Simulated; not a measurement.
Level of theory: DFT PBE, scalar-relativistic, plane waves, PAW. All cells share a 420 eV cutoff and Γ-centred k meshes spaced at most about 0.3 Å⁻¹ (about 0.25 or finer for metals, 2π included). No spin polarisation.

These are static total energies at zero pressure.

Two forms of AlB2Sb3 were relaxed alike.

1.

```xyz
6
Lattice="3.9228 0.0000 0.0000 -1.9614 3.3973 0.0000 0.0000 0.0000 9.8996" Properties=species:S:1:pos:R:3 pbc="T T T"
Al    0.0000    0.0000    0.0417
B     1.9614    1.1324    3.4661
B     0.0000    2.2648    6.4637
Sb    1.9614    1.1324    5.7556
Sb    0.0000    0.0000    2.7359
Sb    0.0000    2.2648    8.7609
```

2.

```xyz
12
Lattice="5.9195 -3.4140 0.0000 5.9195 3.4140 0.0000 0.0000 0.0000 6.4537" Properties=species:S:1:pos:R:3 pbc="T T T"
Al    5.9195    2.2806    0.0030
Al    5.9195   -2.2806    3.2298
B     7.9652   -1.0523    0.0054
B     3.8738   -1.0523    0.0054
B     3.8738    1.0523    3.2322
B     7.9652    1.0523    3.2322
Sb    3.7215    1.0607    0.9055
Sb    8.1175    1.0607    0.9055
Sb    5.9195   -1.9448    0.5955
Sb    8.1175   -1.0607    4.1324
Sb    3.7215   -1.0607    4.1324
Sb    5.9195    1.9448    3.8224
```

Question: Which is lower in energy, and by how much?

Answer: Cell 2 is lower, by 76 meV/atom. Cell 1 has Al and B ordered on zinc blende sites, space group P3m1 (No. 156), 22.0 Å³/atom and no gap on its mesh; cell 2 has Al and B ordered on wurtzite sites, space group Cmc2_1 (No. 36), 21.7 Å³/atom and a gap of 0.60 eV. Even the lower one lies +0.28 eV/atom against the reference forms of the elements (uncorrected), so neither is stable at this level. In cell 1, Al has 4 Sb at 2.55–2.69 Å; B on its first site has 4 Sb at 2.29–2.38 Å; Sb on its first site has 4 B at 2.29–2.37 Å; 3 more sites not described. In cell 2, around Al lie 4 Sb at 2.66–2.67 Å; around B lie 4 Sb at 2.30–2.33 Å; Sb on a site of symmetry 1 has 3 B at 2.30–2.33 Å and 1 Al at 2.67 Å; 1 more site not described. Both come from invented guesses.

These runs have no spin–orbit coupling, which can matter for Sb. Kohn–Sham gaps at this level usually fall short of measured ones. The missing spin–orbit coupling can work the other way here. Cells relaxed within their symmetry can be saddle points.
